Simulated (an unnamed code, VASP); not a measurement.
La in VASP and in the unnamed code

```
La
1.0
    -1.55032    1.55032    1.55032
     1.55032   -1.55032    1.55032
     1.55032    1.55032   -1.55032
La
1
Cartesian
  0.0000 0.0000 0.0000
```

Change from the starting cell: volume scaled by 0.45, PAW files.

Alike in both runs: task single point; functional LDA; k mesh 15 × 15 × 15; occupations fermi-dirac, width 0.08 eV; no spin polarisation.

|  | VASP | unnamed code |
| --- | --- | --- |
| version | VASP 6.6.1 | unnamed code |
| potentials or method | VASP PAW LDA potentials, release 64 (La) | PAW with the unnamed code's default frozen-core files, scalar-relativistic |
| plane-wave cutoff (eV) | 520 | 420 |
| valence electrons in the cell | 11 | 11 |

|  | VASP | unnamed code | unnamed code less VASP |
| --- | --- | --- | --- |
| pressure (GPa) | 141.4 | 141.7 | +0.24 |

Caveats: the cell as given lies far from equilibrium; so large a pressure means that the cell lies far from this level's equilibrium, or that cutoff or potentials fall short (VASP). Spin-orbit coupling is left out, which matters for the levels of La.

How long it took:

- unnamed code: 2.3 s of wall time on 1 thread of an Arm Neoverse V1, started by `dft run input.yaml --threads 1 --pin off --max-ram 2048MiB --backend cpu --events-out ev --progress --plain --runs-dir out`.

Each time is that of a single run on a shared host, so it is rough. A time includes anything else that the run computed. The unnamed code was a development build. These times show the scale of the cost.
